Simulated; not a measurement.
## Relaxing cobalt (fcc)

Theory: DFT, revPBE, plane waves (420 eV) with PAW, scalar-relativistic. The PAW files were generated under PBE, with cores re-solved for the functional.

k-point mesh 15×15×15, Fermi-Dirac smearing 0.1 eV, no spin polarisation. Cell and atoms relax.

Starting structure:

```yaml
crystal:
  lattice:
    - [0.00000, 1.76910, 1.76910]
    - [1.76910, 0.00000, 1.76910]
    - [1.76910, 1.76910, 0.00000]
  atoms:
    - { symbol: Co, position: [0.00000, 0.00000, 0.00000] }
```

Question: The pressure at the start is -10.9 GPa. By how much does the volume change?

Answer: From 11.07 to 10.51 Å³ per atom, -5.0 %. The final cell has a = 3.478 Å.

Question: How much energy does the relaxation gain?

Answer: 20.0 meV per atom.

Path of the relaxation (the plane waves are chosen anew near the end, which can shift the energy a little):

| step | E − E(final) (meV/atom) | V (Å³/atom) | P (GPa) | max force (eV/Å) |
| --- | --- | --- | --- | --- |
| 0 | 19.95 | 11.074 | -10.86 | 0.000 |
| 1 | 3.74 | 10.758 | -5.13 | 0.000 |
| 2 | -0.45 | 10.490 | 0.56 | 0.000 |
| 3 | -0.46 | 10.515 | 0.00 | 0.000 |
| 4 | 0.00 | 10.515 | -0.01 | 0.000 |

Spin polarisation is off here; a magnetic state may lie lower.

Cost: the revPBE relaxation behind this took 4.5 s on 2 threads of Intel Xeon Platinum 8488C (Sapphire Rapids). The host was shared, so the time is rough. The program was a development build.
